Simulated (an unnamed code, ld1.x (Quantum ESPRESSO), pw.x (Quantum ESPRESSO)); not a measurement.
# What a changed setting does to a pw.x run (diamond N)

Potential: norm-conserving Troullier–Martins (Kleinman–Bylander form), ld1.x (Quantum ESPRESSO) 7.5, PBE; core [He], reference 2s2 2p3; waves: 2p (bound): rc 1.90 bohr; 3d channel at -0.05 Ry: rc 1.65 bohr; 2s (bound): rc 0.95 bohr; local part: the s channel; core correction: a·sin(br)/r model core inside 0.95 bohr.

The reference run (k-mesh 11³, cutoffs 170/680 Ry, Fermi–Dirac 0.01 Ry, mixing_beta 0.4, conv_thr 1e-9, no spin) gives 0.49 GPa at 9.212 Å³/atom, where all-electron LAPW gives -0.81 GPa. This run, with its own iteration cap, changes input_dft to pbee, a wrong or extreme entry chosen on purpose.

```
&control
  calculation='scf', prefix='x', pseudo_dir='./', outdir='./tmp', tstress=.true., disk_io='none'
/
&system
  ibrav=0, nat=2, ntyp=1, ecutwfc=170, ecutrho=680, nbnd=12,
  occupations='smearing', smearing='fd', degauss=0.01, input_dft='pbee'
/
&electrons
  conv_thr=1e-09, mixing_beta=0.4, electron_maxstep=70
/
ATOMIC_SPECIES
N 1.0 N.UPF
CELL_PARAMETERS angstrom
  0.00000000 2.09628974 2.09628974
  2.09628974 0.00000000 2.09628974
  2.09628974 2.09628974 0.00000000
ATOMIC_POSITIONS crystal
N 0.0000 0.0000 0.0000
N 0.2500 0.2500 0.2500
K_POINTS automatic
11 11 11 0 0 0
```

```bash
pw.x < N.scf.in > N.scf.out
```

Task: How does the run end?

Result: It converges in 7 iterations; the free energy moves by +61.89 eV/atom and the pressure by +153.67 GPa. The name is a misspelling that pw.x reads only in part, so most of exchange and correlation is missing and the result is not meaningful.

```
Exchange-correlation= PBEE
     Message from routine setup:
     using ibrav=0 with symmetry is DISCOURAGED, use correct ibrav instead
     lattice parameter (alat)  =       5.6023  a.u.
     unit-cell volume          =     124.3313 (a.u.)^3
     number of electrons       =        10.00
     number of Kohn-Sham states=           12
     kinetic-energy cutoff     =     170.0000  Ry
     charge density cutoff     =     680.0000  Ry
     scf convergence threshold =      1.0E-09
     Exchange-correlation= PBEE
     number of k points=    56  Fermi-Dirac smearing, width (Ry)=  0.0100
     iteration #  1     ecut=   170.00 Ry     beta= 0.40
     total energy              =     -29.89228937 Ry
     estimated scf accuracy    <       0.33501813 Ry
     iteration #  2     ecut=   170.00 Ry     beta= 0.40
     total energy              =     -29.92484085 Ry
     estimated scf accuracy    <       0.01924345 Ry
     iteration #  3     ecut=   170.00 Ry     beta= 0.40
     total energy              =     -29.92959827 Ry
     estimated scf accuracy    <       0.00032412 Ry
     iteration #  4     ecut=   170.00 Ry     beta= 0.40
     total energy              =     -29.92960018 Ry
     estimated scf accuracy    <       0.00002370 Ry
     iteration #  5     ecut=   170.00 Ry     beta= 0.40
     total energy              =     -29.92960326 Ry
     estimated scf accuracy    <       0.00000022 Ry
     iteration #  6     ecut=   170.00 Ry     beta= 0.40
     total energy              =     -29.92960329 Ry
     estimated scf accuracy    <       0.00000002 Ry
     iteration #  7     ecut=   170.00 Ry     beta= 0.40
     the Fermi energy is    20.7892 ev
!    total energy              =     -29.92960329 Ry
     estimated scf accuracy    <          3.2E-10 Ry
     smearing contrib. (-TS)   =      -0.00305125 Ry
     The total energy is F=E-TS. E is the sum of the following terms:
     one-electron contribution =      -0.62861020 Ry
     hartree contribution      =       4.78268921 Ry
     xc contribution           =      -0.08520200 Ry
     ewald contribution        =     -33.99542905 Ry
     convergence has been achieved in   7 iterations
          total   stress  (Ry/bohr**3)                   (kbar)     P=     1541.63
     Message from routine punch:
     Nothing written, as per user request (disk_io='none')
```

The run took about 33 s on one core of a shared host (Neoverse-V1, 32 threads, 247 GiB, load 11).
